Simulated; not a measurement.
A plane-wave run on BeB$_{15}$P$_{16}$

Input file of the program:

```yaml
crystal:
  lattice:
    - [-4.52506106, 4.52506106, 4.52506106]
    - [4.52506106, -4.52506106, 4.52506106]
    - [4.52506106, 4.52506106, -4.52506106]
  atoms:
    - { symbol: Be, position: [0.0, 0.0, 0.0] }
    - { symbol: B, position: [0.0, 0.25, 0.75] }
    - { symbol: B, position: [0.0, 0.5, 0.5] }
    - { symbol: B, position: [0.0, 0.75, 0.25] }
    - { symbol: B, position: [0.25, 0.0, 0.75] }
    - { symbol: B, position: [0.25, 0.25, 0.5] }
    - { symbol: B, position: [0.25, 0.5, 0.25] }
    - { symbol: B, position: [0.25, 0.75, 0.0] }
    - { symbol: B, position: [0.5, 0.0, 0.5] }
    - { symbol: B, position: [0.5, 0.25, 0.25] }
    - { symbol: B, position: [0.5, 0.5, 0.0] }
    - { symbol: B, position: [0.5, 0.75, 0.75] }
    - { symbol: B, position: [0.75, 0.0, 0.25] }
    - { symbol: B, position: [0.75, 0.25, 0.0] }
    - { symbol: B, position: [0.75, 0.5, 0.75] }
    - { symbol: B, position: [0.75, 0.75, 0.5] }
    - { symbol: P, position: [0.253027514, 0.253027514, 0.253027514], spin: 0.25 }
    - { symbol: P, position: [0.25, 0.5, 0.0] }
    - { symbol: P, position: [0.25, 0.75, 0.75] }
    - { symbol: P, position: [0.25, 0.0, 0.5] }
    - { symbol: P, position: [0.5, 0.25, 0.0] }
    - { symbol: P, position: [0.5, 0.5, 0.75] }
    - { symbol: P, position: [0.5, 0.75, 0.5] }
    - { symbol: P, position: [0.5, 0.0, 0.25] }
    - { symbol: P, position: [0.75, 0.25, 0.75] }
    - { symbol: P, position: [0.75, 0.5, 0.5] }
    - { symbol: P, position: [0.75, 0.75, 0.25] }
    - { symbol: P, position: [0.746972486, 0.0, 0.0], spin: 0.25 }
    - { symbol: P, position: [0.0, 0.25, 0.5] }
    - { symbol: P, position: [0.0, 0.5, 0.25] }
    - { symbol: P, position: [0.0, 0.746972486, 0.0], spin: 0.25 }
    - { symbol: P, position: [0.0, 0.0, 0.746972486], spin: 0.25 }
kpoints:
  mp_grid: { grid: [3, 3, 3], shift: [0.0, 0.0, 0.0] }
magnetization:
  spin_polarized: true
scf:
  occupations: { method: fermi_dirac }
  lower_state_search: "off"
  max_iter: 200
hamiltonian:
  pseudopotentials: { kind: paw }
  xc: pbe
basis:
  ecutwfc: 420
  fft_grid_basis: typed
output:
  forces: true
  stress: true
  eigenvalues: true
  bader: true
  populations: true
  elf: true
  write_potential: true
  volumetric_format: npy
  dos:
    e_range: [-12, 8]
    de: 0.05
    projected: { site_lists: { B: [B], Be: [Be], P: [P] } }
checkpoint:
  read: saved_state
```

The run starts from an earlier solution of this cell. The state carries no moments; the state need not be the lowest.

Excerpt of what it printed:

```
Magnetization: 0.0000 μB (63.5000 up, 63.5000 down)
Absolute magnetization: 0.0000 μB (∫|ρ↑−ρ↓|, with the PAW one-centre terms)
Spin contamination: 0.0000 ħ² per cell (⟨S²⟩ above its minimum at these occupations)
Per-site moments (μB) at R_I (Å): [(-3.153e-7, 0.8180), (-1.071e-7, 0.8050), (3.256e-7, 0.8083), (-1.071e-7, 0.8050), (-1.071e-7, 0.8050), (-1.071e-7, 0.8050), (-1.071e-7, 0.8050), (-1.071e-7, 0.8050), (3.256e-7, 0.8083), (-1.071e-7, 0.8050), (3.256e-7, 0.8083), (-1.071e-7, 0.8050), (-1.071e-7, 0.8050), (-1.071e-7, 0.8050), (-1.071e-7, 0.8050), (-1.071e-7, 0.8050), (6.205e-7, 0.8050), (-1.278e-7, 0.8083), (-1.278e-7, 0.8083), (-1.278e-7, 0.8083), (-1.278e-7, 0.8083), (-1.278e-7, 0.8083), (-1.278e-7, 0.8083), (-1.278e-7, 0.8083), (-1.278e-7, 0.8083), (-1.278e-7, 0.8083), (-1.278e-7, 0.8083), (6.205e-7, 0.8050), (-1.278e-7, 0.8083), (-1.278e-7, 0.8083), (6.205e-7, 0.8050), (6.205e-7, 0.8050)]
Free energy (F): -14534.6534 eV
Harris-Foulkes:  -14534.6534 eV  (|F-HF|=1.22e-10)
Internal energy: -14534.6126 eV  (E = F + TS)
E sigma→0 (E₀):  -14534.6330 eV
Entropy (-TS):   -0.0408 eV (-1.275 meV/atom)
Fermi energy:    9.1301 eV
--- Forces (eV/Å), atoms counted from 1 ---
  atom   1  Be     0.0000     0.0000     0.0000
  atom   2  B     -0.0722    -0.1335     0.1335
  atom   3  B      0.0000     0.0000     0.0000
  atom   4  B     -0.0722     0.1335    -0.1335
  atom   5  B     -0.1335    -0.0722     0.1335
  atom   6  B      0.1335     0.1335     0.0722
  atom   7  B      0.1335     0.0722     0.1335
  atom   8  B     -0.1335     0.1335    -0.0722
  atom   9  B      0.0000     0.0000     0.0000
  atom  10  B      0.0722     0.1335     0.1335
  atom  11  B      0.0000     0.0000     0.0000
  atom  12  B      0.0722    -0.1335    -0.1335
  atom  13  B      0.1335    -0.0722    -0.1335
  atom  14  B      0.1335    -0.1335    -0.0722
  atom  15  B     -0.1335     0.0722    -0.1335
  atom  16  B     -0.1335    -0.1335     0.0722
  atom  17  P      0.4872     0.4872     0.4872
  atom  18  P     -0.0790     0.0790     0.0358
  atom  19  P     -0.0358    -0.0790    -0.0790
  atom  20  P     -0.0790     0.0358     0.0790
  atom  21  P      0.0790    -0.0790     0.0358
  atom  22  P      0.0790     0.0790    -0.0358
  atom  23  P      0.0790    -0.0358     0.0790
  atom  24  P      0.0790     0.0358    -0.0790
  atom  25  P     -0.0790    -0.0358    -0.0790
  atom  26  P     -0.0358     0.0790     0.0790
  atom  27  P     -0.0790    -0.0790    -0.0358
  atom  28  P      0.4872    -0.4872    -0.4872
  atom  29  P      0.0358    -0.0790     0.0790
  atom  30  P      0.0358     0.0790    -0.0790
  atom  31  P     -0.4872     0.4872    -0.4872
  atom  32  P     -0.4872    -0.4872     0.4872
--- Stress (GPa, compression-positive) ---
        4.7772       0.0000       0.0000
        0.0000       4.7772       0.0000
        0.0000       0.0000       4.7772
  P = ⅓ Tr σ = 4.7772 GPa (47.772 kbar)
--- Bader charges: 32 sites ---
  site symbol  charge [e]  shift [e]    m [muB]
     0     Be      1.5163     0.0006     0.0000
     1      B      0.4553     0.0026     0.0000
     2      B      0.4468     0.0022     0.0000
     3      B      0.4553     0.0026     0.0000
     4      B      0.4553     0.0026     0.0000
     5      B      0.4553     0.0026     0.0000
     6      B      0.4553     0.0026     0.0000
     7      B      0.4553     0.0026     0.0000
     8      B      0.4468     0.0022     0.0000
     9      B      0.4553     0.0026     0.0000
    10      B      0.4468     0.0022     0.0000
    11      B      0.4553     0.0026     0.0000
    12      B      0.4553     0.0026     0.0000
    13      B      0.4553     0.0026     0.0000
    14      B      0.4553     0.0026     0.0000
    15      B      0.4553     0.0026     0.0000
    16      P     -0.7063     0.0031     0.0000
    17      P     -0.4580     0.0021     0.0000
    18      P     -0.4579     0.0021     0.0000
    19      P     -0.4579     0.0021     0.0000
    20      P     -0.4580     0.0021     0.0000
    21      P     -0.4580     0.0021     0.0000
    22      P     -0.4580     0.0021     0.0000
    23      P     -0.4580     0.0021     0.0000
    24      P     -0.4579     0.0021     0.0000
    25      P     -0.4579     0.0021     0.0000
    26      P     -0.4579     0.0021     0.0000
    27      P     -0.7063     0.0031     0.0000
    28      P     -0.4580     0.0021     0.0000
    29      P     -0.4580     0.0021     0.0000
    30      P     -0.7063     0.0031     0.0000
    31      P     -0.7063     0.0031     0.0000
```

Total energies depend on the potentials used, so only differences within one code and one set of settings carry meaning.

Origin: a cell with a point defect, so it need not be a known compound. Caveats: the k mesh is coarse if the cell is a metal.

The run behind this (32 atoms in its input) took 2.3 min of wall time on 4 threads (processor not recorded). The program was a development build.
